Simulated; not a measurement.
Is this TaAl3 structure a true minimum?

The cell was reached from a generator's guess, though it ends in a space group that the part of the Crystallography Open Database at hand lists for this formula.

The calculation used DFT PBE, scalar-relativistic, plane waves, PAW. Settings: cutoff 420 eV, Γ-centred mesh 14×14×14 on the computed 4-atom cell, Gaussian smearing of 0.10 eV; no spin polarisation.

The cell below (4 atoms, space group I4/mmm (No. 139)) is relaxed within its symmetry.

```cif
data_structure
_symmetry_space_group_name_H-M 'P 1'
_symmetry_Int_Tables_number 1
_cell_length_a 5.0789
_cell_length_b 5.0789
_cell_length_c 5.0789
_cell_angle_alpha 135.350
_cell_angle_beta 135.350
_cell_angle_gamma 64.987
_cell_volume 63.78
loop_
_atom_site_label
_atom_site_type_symbol
_atom_site_fract_x
_atom_site_fract_y
_atom_site_fract_z
_atom_site_occupancy
Ta1 Ta 0.00000 0.00000 0.00000 1
Al1 Al 0.50000 0.50000 0.00000 1
Al2 Al 0.25000 0.75000 0.50000 1
Al3 Al 0.75000 0.25000 0.50000 1
```

For the test a repeat of it with 8 atoms (edges 3.86, 5.08, 7.45 Å) was strained at random (σ = 1.5 % a component), the atoms were moved at random (σ = 0.10 Å), and all was relaxed again on a coarse 6×6×6 mesh (in the run’s order of axes) with 0.20 eV smearing, with no symmetry imposed.

These runs have no spin–orbit coupling, which can matter for Ta.

Task: Is the structure stable against such a distortion?

Result: It returns, within 1 meV/atom of the unmoved cell on that mesh and with the same symmetry when read at 0.1 Å. No instability shows in this cell; modes of other wave vectors, which need another repeat, aren't tested.

Wall times, where recorded: PBE single point (8 atoms), 13 s; PBE cell relaxation (2 runs, 4 to 8 atoms), 52 s to 3.4 min each. They ran on one thread of Arm Neoverse V1. Launch command: `dft run input.yaml --threads 1 --pin off --max-ram 2560MiB --backend cpu --events-out ev --progress --plain --runs-dir out`. This isn't a like-for-like benchmark. The hosts were shared with other jobs. The program was a development build.
